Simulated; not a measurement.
Computed with an electronic-structure code, DFT PBE, scalar-relativistic, plane waves, PAW. All cells share a 420 eV cutoff and Γ-centred k meshes spaced about 0.3 Å⁻¹ or finer (0.25 for metals, 2π included). Collinear spin where magnetic atoms keep a moment.

Temperature and zero-point effects are left out.

Compare these two cells of InCo₃N₄, each relaxed at this level.

A. (opposed, unequal moments up to 0.6 μB)

```cif
data_structure
_symmetry_space_group_name_H-M 'P4/mmm'
_symmetry_Int_Tables_number 123
_cell_length_a 3.0262
_cell_length_b 3.0262
_cell_length_c 8.4130
_cell_angle_alpha 90.000
_cell_angle_beta 90.000
_cell_angle_gamma 90.000
_cell_volume 77.04
loop_
_atom_site_label
_atom_site_type_symbol
_atom_site_symmetry_multiplicity
_atom_site_Wyckoff_symbol
_atom_site_fract_x
_atom_site_fract_y
_atom_site_fract_z
_atom_site_occupancy
In1 In 1 a 0.00000 0.00000 0.00000 1
Co1 Co 2 h 0.50000 0.50000 0.71406 1
Co2 Co 1 b 0.00000 0.00000 0.50000 1
N1 N 2 g 0.00000 0.00000 0.27236 1
N2 N 1 c 0.50000 0.50000 0.00000 1
N3 N 1 d 0.50000 0.50000 0.50000 1
```

B. (ferromagnetic moments up to 2.0 μB)

```cif
data_structure
_symmetry_space_group_name_H-M 'P4/mmm'
_symmetry_Int_Tables_number 123
_cell_length_a 5.1000
_cell_length_b 5.1000
_cell_length_c 4.6797
_cell_angle_alpha 90.000
_cell_angle_beta 90.000
_cell_angle_gamma 90.000
_cell_volume 121.72
loop_
_atom_site_label
_atom_site_type_symbol
_atom_site_symmetry_multiplicity
_atom_site_Wyckoff_symbol
_atom_site_fract_x
_atom_site_fract_y
_atom_site_fract_z
_atom_site_occupancy
In1 In 1 a 0.00000 0.00000 0.00000 1
Co1 Co 2 f 0.50000 0.00000 0.00000 1
Co2 Co 1 c 0.50000 0.50000 0.00000 1
N1 N 4 i 0.00000 0.50000 0.37638 1
```

**Question.** Which is lower in energy, and by how much?

**Answer.** B is lower, by 254 meV/atom. A has In and Co ordered on rock salt sites, space group P4/mmm (No. 123), 9.6 Å³/atom and no gap on its mesh; B has space group P4/mmm (No. 123), 15.2 Å³/atom and no gap. Counting N atoms around Co and In (those within 1.25 times the shortest such distance or 1.15 times the sum of covalent radii; a plus sign parts nearer from farther groups; the shortest distance is added where it is long for a bond; a slash parts the counts of unlike sites), A has In 6, Co 1+4/2+4 and B has In 8 from 3.1 Å, Co 2/8 from 3.1 Å. B holds N–N pairs (shortest 1.16 Å); in A the shortest N–N distance is 2.87 Å. Their magnetic states differ too, which can make part of the margin. The lower one is the more open, so pressure narrows the difference. Even the lower one lies +0.38 eV/atom against the reference forms of the elements (uncorrected), so neither is stable at this level. In A, In has 4 N at 2.14 Å and 2 N at 2.29 Å; around Co on a site of symmetry 4mm lie 1 N at 1.80 Å, 4 N at 2.14 Å and 1 N at 2.41 Å; N on a site of symmetry 4mm is surrounded by 1 Co at 1.92 Å, 4 Co at 2.14 Å and 1 In at 2.29 Å; 3 more sites not described. In B, In has 4 Co at 2.55 Å; Co on a site of symmetry mmm is surrounded by 2 N at 1.76 Å, 2 Co at 2.55 Å and 2 In at 2.55 Å; around N lie 1 N at 1.16 Å and 1 Co at 1.76 Å; 1 more site not described. Both come from trial cells of a structure search.

The magnetic state reached may not be the lowest. Cells relaxed within their symmetry can be saddle points. Some structure types and database cells were kept out of the candidates from the start, so a known form may be missing.

Of two of the runs behind this (PBE cell relaxation; inputs of 8 atoms), the shorter took 5.1 min of wall time and the longer 5.5 min, on one thread of Arm Neoverse V2. Launch command: `dft run input.yaml --threads 1 --pin off --max-ram 2560MiB --backend cpu --events-out ev --progress --plain --runs-dir out`. The hosts were shared, so the times are rough. The program was a development build.
